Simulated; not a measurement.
input.yaml

```yaml
crystal:
  lattice:
    - [3.2200733473, 0.0, 0.0]
    - [-1.6100366737, 2.7886653208, 0.0]
    - [0.0, 0.0, 10.4339571402]
  atoms:
    - { symbol: Zr, position: [0.0, 1.0, 0.0] }
    - { symbol: Zr, position: [0.0, 1.0, 0.5] }
    - { symbol: Zr, position: [0.3333333333, 0.6666666667, 0.25] }
    - { symbol: Zr, position: [0.6666666667, 0.3333333333, 0.75] }
hamiltonian:
  xc: pbe
  pseudopotentials:
    kind: paw
    paw:
      Zr: "pseudopotentials/Zr.paw"
basis:
  ecutwfc: 420
  fft_grid_basis: typed
kpoints:
  mp_grid: { grid: [15, 15, 4], shift: [0, 0, 0] }
magnetization:
  spin_polarized: false
scf:
  occupations: { method: fermi_dirac, width: 0.1 }
```

Output

```
Engine: dft, x86_64-unknown-linux-gnu
Pseudopotentials: kind: paw
Pseudopotential: Zr, paw, valence charge 12, recommended cutoff 420 eV (normal) 
Functional definition: PBE
  parameter kappa = 0.804
  parameter beta = 0.06672455060314922
  exchange = pbe_x(kappa = kappa, mu = beta*pi^2/3)
  correlation = pbe_c(beta = beta)
Crystal: 4 atoms, lattice volume = 93.694 Å³
Basis set: ecut = 420 eV, 1895 PW (Γ)
Bands: 29, of which v1, the nominal top of the filled ones, is band 24 counted from 1 (23 counted from 0)
Symmetry: 24 space group operations
Space group: P63/mmc (ITA 194), of the structure as read, at distance tolerance 4.5e-5 Å
k-points: 81 of 900
Non-local potential: Zr, projectors of the file, l = 0: 3, l = 1: 2, l = 2: 2, l = 3: 2
PAW form: soft (Blöchl's): semilocal exchange-correlation on the pseudo side does not see the compensation charge
PAW one-centre angular grid: Zr, 590 points (default); XC on 64 Gauss nodes
Initial density: superposition of atomic densities (neutral atoms: chi_scale 0, normalization atom), corrected by the library's trained network
Initial wavefunctions: pseudopotential atomic-orbital guess
Functional: x = pbe(κ = 0.804, μ = 0.2195149727645171), c = pbe(β = 0.06672455060314922)
SCF iter   1: F=—  HF=-16735.261659 eV  |F-HF|=—  |Δ(HF+E_count)|=         —  Δρ=2.87e-3  dr2=7.85e-3  ethr=1.77e-3  ⟨swp⟩=4.0  Hψ=8580  notcnv=0
SCF iter   2: F=—  HF=-16735.259434 eV  |F-HF|=—  |Δ(HF+E_count)|=   2.22e-3  Δρ=1.69e-3  dr2=2.28e-3  ethr=1.63e-5  ⟨swp⟩=2.0  Hψ=3588  notcnv=0
SCF iter   3: F=—  HF=-16735.259575 eV  |F-HF|=—  |Δ(HF+E_count)|=   1.40e-4  Δρ=4.19e-4  dr2=4.99e-4  ethr=4.75e-6  ⟨swp⟩=2.1  Hψ=3283  notcnv=0
SCF iter   4: F=—  HF=-16735.259535 eV  |F-HF|=—  |Δ(HF+E_count)|=   3.97e-5  Δρ=1.56e-4  dr2=2.28e-5  ethr=1.04e-6  ⟨swp⟩=2.0  Hψ=2638  notcnv=0
SCF iter   5: F=—  HF=-16735.259532 eV  |F-HF|=—  |Δ(HF+E_count)|=   3.18e-6  Δρ=4.23e-5  dr2=9.56e-7  ethr=4.76e-8  ⟨swp⟩=2.5  Hψ=4418  notcnv=0
SCF iter   6: F=—  HF=-16735.259532 eV  |F-HF|=—  |Δ(HF+E_count)|=   2.46e-7  Δρ=1.42e-5  dr2=1.27e-7  ethr=1.99e-9  ⟨swp⟩=2.1  Hψ=4029  notcnv=0
SCF iter   7: F=-16735.259532 eV  HF=-16735.259532 eV  |F-HF|=8.73e-11  |Δ(HF+E_count)|=   8.50e-9  Δρ=1.62e-6  dr2=2.09e-9  ethr=2.08e-10  ⟨swp⟩=2.0  Hψ=4617  notcnv=0
SCF 1 converged in 7 iterations: F = -16735.259532 eV  dr2 = 2.09e-9
SCF converged after 7 iterations
Free energy (F): -16735.259532 eV
Harris-Foulkes:  -16735.259532 eV  (|F-HF|=8.73e-11)
Internal energy: -16735.049883 eV  (E = F + TS)
E sigma→0 (E₀):  -16735.154707 eV
Entropy (-TS):   -0.209649 eV (-52.412 meV/atom)
Fermi energy:    13.821487 eV
--- Per-component energies (eV) ---
  E_band       = -391.670448
  E_kinetic    = 1330.243394
  E_local      = -2518.875255  (includes V_loc(G=0)·N_el)
  E_nonlocal   = 322.192498
  E_hartree    = 779.631230
  E_xc         = -645.530538
  E_vxc        = -762.236033  (∫ρ·V_xc dr)
  E_paw        = -11816.507186  (= ΣΔE_a)
  E_vpaw       = -322.258527  (= ΣTr[D̂ρ^β])
  E_aug_tail   = 0.000098  (compensation charges beyond the density's cutoff)
  E_ewald      = -4186.204123
  E_smearing   = -0.209649  (= −TS)
  E_closure    = -0.000000  (closes the sum)
  Σ components = -16735.259532   (vs F -16735.259532, Δ=0.00e0)
```

Launched by

```sh
dft run input.yaml --threads 1 --pin off --max-ram 3584MiB --backend cpu --events-out ev --progress --plain --runs-dir out
```

On 1 thread of Intel(R) Xeon(R) Platinum 8259CL CPU @ 2.50GHz (Skylake/Cascade Lake) (shared host) this took about 16 s of wall time and 13 s of CPU time.
